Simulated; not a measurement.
SnSe2 (1T monolayer) at its r2SCAN geometry, run at 4 levels of theory. (Calculated; spin-unpolarised; the phase may be known or hypothetical.)

The r2SCAN input:
```yaml
crystal:
  lattice:
    - [3.8351933202, 0.0, 0.0]
    - [-1.9175966601, 3.3213748437, 0.0]
    - [0.0, 0.0, 30.0650267632]
  atoms:
    - { symbol: Sn, position: [0.0, 0.0, 0.2993511388] }
    - { symbol: Se, position: [0.3333333333, 0.6666666667, 0.3516920135] }
    - { symbol: Se, position: [0.6666666667, 0.3333333333, 0.2470102641] }
  periodic: [true, true, false]
kpoints:
  mp_grid: { grid: [12, 12, 1] }
  band_path:
    path:
      - [0.0, 0.0, 0.0]
      - [0.5, 0.0, 0.0]
      - [0.3333333333, 0.3333333333, 0.0]
      - [0.0, 0.130208, 0.0]
      - [0.0, 0.5, 0.0]
    npoints: 1
hamiltonian:
  xc: r2scan
scf:
  occupations: { method: fixed }
  n_extra_bands: 4
output:
  forces: true
  stress: true
  eigenvalues: true
```

Main results, then, where recorded, the levels near the gap in eV from the Fermi energy (columns number the bands from 0), one row a point of the path (Γ, M, K, Γ–M (0.26), M):
```
Crystal: 3 atoms, lattice volume = 382.972 Å³
Symmetry: 12 space group operations
Space group: P-3m1 (ITA 164)
```
```
Basis set: ecut = 500 eV, 9595 PW (Γ)
k-points: 19 of 144
SCF 1 converged in 7 iterations: F = -16996.118701 eV  dr2 = 1.70e-8
Free energy (F): -16996.118701 eV
Fermi energy:    -6.373582 eV
--- Forces (eV/Å), atoms counted from 1 ---
  atom   1  Sn      0.00000      0.00000      0.00000
  atom   2  Se      0.00000      0.00000    -0.00039
  atom   3  Se      0.00000      0.00000      0.00039
--- 2D stress c σ (N/m, compression-positive) ---
       -0.001629       0.000000       0.000000
        0.000000      -0.001629       0.000000
        0.000000       0.000000       0.000000
  P = ½ c Tr σ = -0.0016 N/m
```
```tsv
band_20	band_21	band_22	band_23	band_24	band_25
-0.499	-0.087	-0.087	2.049	3.643	5.051
-2.278	-0.665	-0.318	1.138	4.657	6.076
-3.313	-0.800	-0.800	2.242	5.935	5.935
-0.985	-0.805	0.010	2.618	4.321	5.159
-2.278	-0.665	-0.318	1.138	4.657	6.076
```

r2SCAN gives an indirect gap of 1.13 eV, from Γ–M (0.26 of the way from Γ) to M; the least direct gap is 1.46 eV at M.

r2SCANh. Against the first input these blocks differ (the band path and keys that only write files left aside):
```yaml
kpoints:
  mp_grid: { grid: [6, 6, 1] }
hamiltonian:
  xc: r2scanh
```

```
Basis set: ecut = 500 eV, 9595 PW (Γ)
k-points: 7 of 36
SCF 1 stopped early in 4 iterations: F = -16996.109564 eV  dr2 = 5.96e-5
Exchange kernel: α = 0.1000, full range, Wigner–Seitz truncation, v(0) = 19553.0801 eV·Å³, q-mesh 6×6×1
SCF 2 converged in 7 iterations: F = -16995.456796 eV  dr2 = 4.32e-8
hybrid outer 1: dexx = +6.401e-4 eV, tail = 1.88e-6 eV
SCF 3 converged in 3 iterations: F = -16995.456804 eV  dr2 = 4.52e-10
hybrid outer 2: dexx = +7.331e-9 eV, tail = 4.96e-9 eV, Δε = 7.08e-4 eV, ΔF = 1.99e-3 eV/Å
Free energy (F): -16995.456804 eV
Fermi energy:    -6.676318 eV
--- Forces (eV/Å), atoms counted from 1 ---
  atom   1  Sn      0.00000      0.00000      0.00000
  atom   2  Se      0.00000      0.00000    -0.14233
  atom   3  Se      0.00000      0.00000      0.14233
--- 2D stress c σ (N/m, compression-positive) ---
       -0.428966       0.000000       0.000000
        0.000000      -0.428966       0.000000
        0.000000       0.000000       0.000000
  P = ½ c Tr σ = -0.4290 N/m
```
```tsv
band_20	band_21	band_22	band_23	band_24	band_25
-0.528	-0.088	-0.088	2.529	4.141	5.625
-2.392	-0.719	-0.336	1.610	5.183	6.631
-3.457	-0.854	-0.854	2.769	6.504	6.504
-1.030	-0.835	0.011	3.128	4.841	5.704
-2.392	-0.719	-0.336	1.610	5.183	6.631
```

With r2SCANh the valence top lies at Γ–M (0.26 of the way from Γ) and the conduction bottom at M, 1.60 eV higher; the smallest vertical gap, at M, is 1.95 eV. The mean stress, -0.4 N/m, is small, and the program warns that its thresholds are loose for a hybrid's stress.

Task: In the first input these blocks are replaced (the band path and keys that only write files left aside):
```yaml
kpoints:
  mp_grid: { grid: [6, 6, 1] }
hamiltonian:
  xc: hse06
```
What comes out?

Result:
```
Basis set: ecut = 420 eV, 7493 PW (Γ)
k-points: 7 of 36
SCF 1 stopped early in 4 iterations: F = -16963.361198 eV  dr2 = 1.68e-5
Exchange kernel: α = 0.2500, screened, ω = 0.2079 Å⁻¹, Wigner–Seitz truncation, v(0) = 1046.6541 eV·Å³, q-mesh 6×6×1
SCF 2 stopped early in 7 iterations: F = -16970.499339 eV  dr2 = 9.65e-7
hybrid outer 1: dexx = +1.349e-2 eV, tail = 1.58e-4 eV
SCF 3 converged in 6 iterations: F = -16970.499541 eV  dr2 = 4.64e-10
hybrid outer 2: dexx = +1.042e-6 eV, tail = 4.47e-8 eV, Δε = 3.26e-3 eV, ΔF = 1.23e-2 eV/Å
SCF 4 converged in 2 iterations: F = -16970.499541 eV  dr2 = 1.57e-10
hybrid outer 3: dexx = +5.527e-10 eV, tail = 6.69e-10 eV, Δε = 5.82e-5 eV, ΔF = 1.09e-4 eV/Å
Free energy (F): -16970.499541 eV
Fermi energy:    -6.583611 eV
--- Forces (eV/Å), atoms counted from 1 ---
  atom   1  Sn      0.00000      0.00000      0.00000
  atom   2  Se      0.00000      0.00000    -0.16127
  atom   3  Se      0.00000      0.00000      0.16127
--- 2D stress c σ (N/m, compression-positive) ---
       -0.469557       0.000000       0.000000
        0.000000      -0.469557       0.000000
        0.000000       0.000000       0.000000
  P = ½ c Tr σ = -0.4696 N/m
```
```tsv
band_20	band_21	band_22	band_23	band_24	band_25
-0.552	-0.089	-0.089	2.380	3.903	5.541
-2.471	-0.763	-0.347	1.497	4.985	6.431
-3.564	-0.895	-0.895	2.694	6.326	6.326
-1.065	-0.867	0.011	3.030	4.632	5.508
-2.471	-0.763	-0.347	1.497	4.985	6.431
```
With HSE06 the valence top lies at Γ–M (0.26 of the way from Γ) and the conduction bottom at M, 1.49 eV higher; the smallest vertical gap, at M, is 1.84 eV. The mean stress, -0.5 N/m, is small, and the program warns that its thresholds are loose for a hybrid's stress.

Task: In the first input these blocks are replaced (the band path and keys that only write files left aside):
```yaml
kpoints:
  mp_grid: { grid: [6, 6, 1] }
hamiltonian:
  xc: pbe0
```
What comes out?

Result:
```
Basis set: ecut = 420 eV, 7493 PW (Γ)
k-points: 7 of 36
SCF 1 stopped early in 4 iterations: F = -16963.361278 eV  dr2 = 1.71e-5
Exchange kernel: α = 0.2500, full range, Wigner–Seitz truncation, v(0) = 19553.0801 eV·Å³, q-mesh 6×6×1
SCF 2 stopped early in 7 iterations: F = -16969.612580 eV  dr2 = 3.44e-6
hybrid outer 1: dexx = +1.939e-2 eV, tail = 1.89e-4 eV
SCF 3 converged in 8 iterations: F = -16969.612878 eV  dr2 = 2.54e-10
hybrid outer 2: dexx = +2.694e-6 eV, tail = 9.16e-8 eV, Δε = 3.43e-3 eV, ΔF = 1.10e-2 eV/Å
SCF 4 converged in 2 iterations: F = -16969.612879 eV  dr2 = 2.79e-10
hybrid outer 3: dexx = +1.082e-9 eV, tail = 6.59e-10 eV, Δε = 4.75e-5 eV, ΔF = 1.98e-4 eV/Å
Free energy (F): -16969.612879 eV
Fermi energy:    -6.922569 eV
--- Forces (eV/Å), atoms counted from 1 ---
  atom   1  Sn      0.00000      0.00000      0.00000
  atom   2  Se      0.00000      0.00000    -0.18200
  atom   3  Se      0.00000      0.00000      0.18200
--- 2D stress c σ (N/m, compression-positive) ---
       -0.548408       0.000000       0.000000
        0.000000      -0.548408       0.000000
        0.000000       0.000000       0.000000
  P = ½ c Tr σ = -0.5484 N/m
```
```tsv
band_20	band_21	band_22	band_23	band_24	band_25
-0.564	-0.087	-0.087	3.023	4.564	6.242
-2.504	-0.793	-0.359	2.165	5.668	7.132
-3.625	-0.925	-0.925	3.393	7.031	7.031
-1.085	-0.882	0.014	3.697	5.306	6.193
-2.504	-0.793	-0.359	2.165	5.668	7.132
```
The PBE0 gap is indirect, 2.15 eV (Γ–M (0.26 of the way from Γ) to M), below the direct gap of 2.52 eV at M. With the atoms held, the mean in-plane stress is -0.5 N/m (compression positive). (The program warns that its thresholds are loose for a hybrid's stress.)

Small level splittings and stresses of the hybrids carry the error of their coarser meshes.

Totals of different functionals can't be compared.

Spin-orbit coupling is left out, which matters wherever the heavy atoms make up the band edges.

The meshes of the hybrids are coarse, so their gaps aren't converged to the digits shown.

Wall-clock times with 3 atoms in the input: PBE band structure, 11 s on 2 threads; r2SCAN single point, 20 s on 2 threads; PBE relaxation, 36 s on one NVIDIA H100 GPU, with 2 threads; r2SCAN relaxation, 46 s on one NVIDIA H100 GPU, with 2 threads; HSE06 single point, 75 s on one NVIDIA H100 GPU, with 2 threads; r2SCANh single point, 87 s on one NVIDIA H100 GPU, with 2 threads; PBE0 single point, 1.8 min on one NVIDIA H100 GPU, with 2 threads. They ran on 2 threads of AMD EPYC 7R13 (Zen 3), plus one NVIDIA H100 GPU for 5 of the runs. This isn't a like-for-like benchmark. The hosts were shared with other jobs. The program was a development build.
